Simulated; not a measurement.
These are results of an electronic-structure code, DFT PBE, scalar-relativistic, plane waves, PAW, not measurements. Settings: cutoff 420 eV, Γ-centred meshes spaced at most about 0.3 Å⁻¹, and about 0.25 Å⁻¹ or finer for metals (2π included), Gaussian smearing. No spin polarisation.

These are static total energies at zero pressure.

Two relaxed structures of IrAu:

A.

```xyz
2
Lattice="2.8488 0.0000 0.0000 0.0000 2.8488 0.0000 0.0000 0.0000 3.9578" Properties=species:S:1:pos:R:3 pbc="T T T"
Ir    0.0000    0.0000    0.0000
Au    1.4244    1.4244    1.9789
```

B.

```xyz
2
Lattice="2.7120 0.0000 0.0000 -1.3560 2.3487 0.0000 0.0000 0.0000 5.4749" Properties=species:S:1:pos:R:3 pbc="T T T"
Ir    0.0000    0.0000    0.0000
Au    0.0000    0.0000    2.7374
```

**Question.** Which form is favoured at zero pressure, and by what margin per atom?

**Answer.** A is lower, by 60 meV/atom. A has the CuAu (L1_0) type, space group P4/mmm (No. 123), 16.1 Å³/atom and no gap on its mesh; B has space group P6/mmm (No. 191), 17.4 Å³/atom and no gap. Counting all near atoms (those within 1.25 times the shortest distance at each site), A has Ir 12, Au 12 and B has Ir 8, Au 8. The denser one is the lower, and pressure would at first widen the difference. Even the lower one lies +0.52 eV/atom against the reference forms of the elements (uncorrected), so neither is stable at this level. In A, Ir has 8 Au at 2.82 Å and 4 Ir at 2.85 Å; Au is surrounded by 8 Ir at 2.82 Å and 4 Au at 2.85 Å. In B, around Ir lie 6 Ir at 2.71 Å and 2 Au at 2.74 Å; Au has 6 Au at 2.71 Å and 2 Ir at 2.74 Å. Both come from invented guesses. The lowest form computed isn't among them: it has the CuPt (L1_1) type, space group R-3m (No. 166), 16.0 Å³/atom and lies 139 meV/atom below the best shown.

These runs have no spin–orbit coupling, which can matter for Au and Ir. Cells relaxed within their symmetry can be saddle points. Some types were kept out of the candidates beforehand, so the set may lack a known form.
